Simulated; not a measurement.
The calculation used an electronic-structure code, DFT PBE, scalar-relativistic, plane waves, PAW. All cells share a 420 eV cutoff and Γ-centred k meshes spaced at most about 0.3 Å⁻¹ (about 0.25 or finer for metals, 2π included). No spin polarisation.

These are static total energies at zero pressure.

Task: Which of these relaxed structures of BIr3Pd is the lowest in energy?
1. Space group Pm-3m (No. 221), cubic, a = 4.104 Å. B is surrounded by 6 Ir at 2.05 Å; Pd is surrounded by 12 Ir at 2.90 Å; Ir has 2 B at 2.05 Å, 4 Pd at 2.90 Å and 8 Ir at 2.90 Å.
2. Space group P4/mmm (No. 123), tetragonal, a = 3.018 Å, c = 7.415 Å. B is surrounded by 2 Ir at 2.03 Å and 4 Pd at 2.13 Å; around Pd lie 4 B at 2.13 Å, 8 Ir at 2.95 Å and 4 Pd at 3.02 Å; around Ir on a site of symmetry 4mm lie 1 B at 2.03 Å, 4 Ir at 2.71 Å, 4 Pd at 2.95 Å and 4 Ir at 3.02 Å; Ir on a site of symmetry 4/mmm has 8 Ir at 2.71 Å and 4 Ir at 3.02 Å.

Result: 2. The other, cell 1, lies 102 meV/atom higher. Forms: cell 2 P4/mmm; cell 1 antiperovskite type, Pm-3m. Counting Ir or Pd atoms around B (for each partner element, those within 1.25 times its shortest distance or 1.15 times the sum of covalent radii, where it is the nearest in units of that sum or under 1.3): cell 2 has B 6; cell 1 has B 6. Both come from invented guesses. Even the lowest of the cells shown lies +0.15 eV/atom against the elements.

These runs have no spin–orbit coupling, which can matter for Ir. Cells relaxed within their symmetry can be saddle points. Some structure types and database cells were kept out of the candidates from the start, so a known form may be missing.
